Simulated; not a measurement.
LuP (zincblende structure)

Method: PBE, scalar-relativistic; no spin polarisation; PAW, 420 eV, Γ-centred 10×10×10 mesh, 0.05 eV Gaussian smearing. The datasets are the program's generated set soft_2.

```yaml
crystal:
  lattice:
    - [0.00000, 3.08040, 3.08040]
    - [3.08040, 0.00000, 3.08040]
    - [3.08040, 3.08040, 0.00000]
  atoms:
    - { symbol: Lu, position: [0.00000, 0.00000, 0.00000] }
    - { symbol: P, position: [0.25000, 0.25000, 0.25000] }
```

This is a trial structure: such lanthanide and actinide compounds mostly take the rock-salt structure.

The cell has space group F-43m (read at 0.01 Å). In it the stress is -0.01, -0.01, -0.01, 0.00, 0.00, 0.00 GPa and the largest force component 0.000 eV/Å. Each change below starts from this cell, without further relaxation. Stress is in GPa, positive in compression, in the order xx, yy, zz, yz, xz, xy; energies are counted from the cell above.

What happens when atom 1 (Lu) is moved by 0.08 Å along z?

The energy changes by 22.5 meV per cell, and the force on it along the shift is -0.561 eV/Å (−F/u = 7.01 eV/Å²). Stress: 0.21, 0.21, -0.03, 0.00, 0.00, 1.93. The gap on the mesh goes from 1.69 eV to 1.62 eV.
| atom | Fx (eV/Å) | Fy | Fz |
| --- | --- | --- | --- |
| Lu1 | 0.000 | 0.000 | -0.561 |
| P2 | 0.000 | 0.000 | 0.561 |
In a harmonic crystal the energy would rise by −½F·u = ½ × 7.01 × 0.08² eV = 22.4 meV, which matches.

What happens when atom 1 (Lu) is moved by 0.05 Å along x?

The energy changes by 8.8 meV per cell, and the force on it along the shift is -0.351 eV/Å (−F/u = 7.02 eV/Å²). Stress: -0.02, 0.08, 0.08, 1.20, 0.00, 0.00. The gap on the mesh goes from 1.69 eV to 1.65 eV.
```tsv
atom	Fx (eV/Å)	Fy	Fz
Lu1	-0.351	0.000	0.000
P2	0.351	0.000	0.000
```
In a harmonic crystal the energy would rise by −½F·u = ½ × 7.02 × 0.05² eV = 8.8 meV, which matches.

A single strain component, atoms carried along, gave the stress -0.67, -0.54, -0.54, 0.00, 0.00, 0.00. Which component, and about how large?

An engineering strain of 1 % in xx; the energy changes by 1.2 meV per cell.

A single strain component, atoms carried along, gave the stress 0.00, 0.00, 0.00, 0.00, -0.46, 0.00. Which component, and about how large?

An engineering strain of 1 % in xz; the energy changes by 0.8 meV per cell.

All atoms and the cell are disturbed at random:
```
CELL_PARAMETERS angstrom
-0.00624 3.08036 3.08883
3.10177 -0.01269 3.09529
3.14419 3.12925 -0.05512
ATOMIC_POSITIONS crystal
Lu 0.99685 0.97307 0.01076
P 0.25315 0.27693 0.23924
```
Give the energy change, the stress and the forces.

197.5 meV per cell; stress -0.82, -0.39, -1.52, -1.88, 2.09, -4.46 GPa. The gap on the mesh goes from 1.69 eV to 1.59 eV.
| atom | Fx (eV/Å) | Fy | Fz |
| --- | --- | --- | --- |
| Lu1 | 0.764 | -0.755 | 1.374 |
| P2 | -0.764 | 0.755 | -1.374 |

All atoms and the cell are disturbed at random:
```xyz
2
Lattice="0.0900 3.0803 3.0487 3.1493 0.0510 3.0877 3.1340 3.1041 0.0663" Properties=species:S:1:pos:R:3 pbc="T T T"
Lu    0.0491    0.0609    0.1087
P     1.5442    1.4979    1.4420
```
Give the energy change, the stress and the forces.

214.7 meV per cell; stress 2.21, 1.93, 0.73, 2.44, 2.17, 4.76 GPa. The gap on the mesh goes from 1.69 eV to 1.46 eV.
```tsv
atom	Fx (eV/Å)	Fy	Fz
Lu1	-1.054	-0.971	-1.477
P2	1.054	0.971	1.477
```

Semilocal functionals underestimate band gaps, commonly by a third or more. Spin–orbit coupling, which matters for such heavy elements, is left out.

Run times: 7 timed runs behind this (PBE single point; inputs of 2 atoms) took 6.6 to 38 s of wall time each (median 15 s), on 2 threads of Arm Neoverse V1. Launch command: `dft run input.yaml --threads 2 --pin off --max-ram 2662MiB --backend cpu --events-out ev --progress --plain --runs-dir out`. The hosts were shared, so the times are rough. The program was a development build.
